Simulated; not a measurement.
# Structure search for Li4BrF3

These are results of DFT PBE, scalar-relativistic, plane waves, PAW, not measurements. Settings: cutoff 420 eV, Γ-centred meshes spaced at most about 0.3 Å⁻¹ (2π included), Gaussian smearing. No spin polarisation.

Energies over the elements count from the elements' standard structures at the same level (F₂ as a molecule), with no fitted energy shifts. The references include crystalline Br.

These are static total energies at zero pressure. Larger cells and other orderings weren't all tried, so the list isn't exhaustive. Kohn–Sham gaps at this level usually fall short of measured ones. The reference form of Br is held partly by dispersion forces, which this level lacks.

Invented guesses were relaxed alike, and ends that match in structure were merged. ΔE counts from the first row. Coordination counts Br or F atoms around Li (for each partner element, those within 1.25 times its shortest distance or 1.15 times the sum of covalent radii, where it is the nearest in units of that sum or under 1.3; a plus sign parts groups by distance over the sum of covalent radii; a slash parts the counts of unlike sites). The ends were matched against large subsets of the Crystallography Open Database and the Materials Project, so a missing match doesn't prove that a structure is unreported.

```tsv
#	reached from	type and space group	atoms	Å³/atom	coordination	ΔE (meV/atom)	gap on mesh (eV)	in databases
1	a cell proposed by chemical analogy	Pmn2_1 (No. 31)	16	13.3	Li 4/5	0	5.78	no match
2	Cd4TeSe3 type (Pmm2)	Pmm2 (No. 25)	8	12.9	Li 4/6	23	4.83	no match
3	random cell	P4/mmm (No. 123)	8	15.0	Li 5	37	5.35	no match
4	In4As3Se type (I-42m)	I-42m (No. 121)	8	13.1	Li 4	38	5.65	no match
5	Fe4Te3Se type (Amm2)	Amm2 (No. 38)	8	16.8	Li 2+2/4	52	4.01	no match
6	Sm3YS4 type (C2/m)	C2/m (No. 12)	8	12.4	Li 5/6	68	3.54	no match
```

The lowest: Space group Pmn2_1 (No. 31), orthorhombic, a = 6.788 Å, b = 5.871 Å, c = 5.349 Å. Around Li on a site of symmetry 1 lie 3 F at 1.87–1.89 Å and 1 Br at 2.49 Å; Li on a site of symmetry m is surrounded by 3 F at 1.90–1.95 Å and 1 Br at 2.51 Å; around Li on a second site of symmetry m lie 3 F at 2.07–2.09 Å and 2 Br at 2.60–2.75 Å; around Br lie 4 Li at 2.49–2.60 Å and 1 Li at 2.75 Å; F on a site of symmetry 1 has 3 Li at 1.88–1.95 Å and 1 Li at 2.09 Å; 1 more site not described. Its energy over the elements is −2.560 eV/atom. It lies below the elements, which doesn't yet make it stable against other compounds or structures. An observed structure of this formula, if there is one, may be missing.

```cif
data_structure
_symmetry_space_group_name_H-M 'P 1'
_symmetry_Int_Tables_number 1
_cell_length_a 6.7881
_cell_length_b 5.8707
_cell_length_c 5.3494
_cell_angle_alpha 90.000
_cell_angle_beta 90.000
_cell_angle_gamma 90.000
_cell_volume 213.18
loop_
_atom_site_label
_atom_site_type_symbol
_atom_site_fract_x
_atom_site_fract_y
_atom_site_fract_z
_atom_site_occupancy
Li1 Li 0.29240 0.63254 0.84649 1
Li2 Li 0.70760 0.63254 0.84649 1
Li3 Li 0.00000 0.25445 0.85003 1
Li4 Li 0.00000 0.85891 0.48146 1
Li5 Li 0.20760 0.36746 0.34649 1
Li6 Li 0.79240 0.36746 0.34649 1
Li7 Li 0.50000 0.74555 0.35003 1
Li8 Li 0.50000 0.14109 0.98146 1
Br1 Br 0.00000 0.84876 0.99586 1
Br2 Br 0.50000 0.15124 0.49586 1
F1 F 0.25071 0.65262 0.49791 1
F2 F 0.74929 0.65262 0.49791 1
F3 F 0.00000 0.21086 0.49885 1
F4 F 0.24929 0.34738 0.99791 1
F5 F 0.75071 0.34738 0.99791 1
F6 F 0.50000 0.78914 0.99885 1
```

The second: Space group Pmm2 (No. 25), orthorhombic, a = 3.501 Å, b = 7.277 Å, c = 4.044 Å. Li on a site of symmetry m has 3 F at 1.87–1.92 Å and 1 Br at 2.52 Å; Li on a site of symmetry mm2 is surrounded by 4 F at 1.94–1.95 Å; Br has 6 Li at 2.52–2.75 Å; around F on a site of symmetry m lie 3 Li at 1.92–1.94 Å and 1 Li at 2.11 Å; 2 more sites not described. Counting Br or F atoms around Li, the first has Li 4/5 and the second has Li 4/6. Cells relaxed within their symmetry can be saddle points.

```cif
data_structure
_symmetry_space_group_name_H-M 'Pmm2'
_symmetry_Int_Tables_number 25
_cell_length_a 3.5014
_cell_length_b 7.2775
_cell_length_c 4.0445
_cell_angle_alpha 90.000
_cell_angle_beta 90.000
_cell_angle_gamma 90.000
_cell_volume 103.06
loop_
_atom_site_label
_atom_site_type_symbol
_atom_site_symmetry_multiplicity
_atom_site_Wyckoff_symbol
_atom_site_fract_x
_atom_site_fract_y
_atom_site_fract_z
_atom_site_occupancy
Li1 Li 2 g 0.00000 0.19503 0.06278 1
Li2 Li 1 c 0.50000 0.00000 0.54631 1
Li3 Li 1 d 0.50000 0.50000 0.29254 1
Br1 Br 1 b 0.00000 0.50000 0.76868 1
F1 F 2 h 0.50000 0.21040 0.25301 1
F2 F 1 a 0.00000 0.00000 0.76087 1
```

Some structure types and database cells were kept out of the candidates from the start, so a known form may be missing.
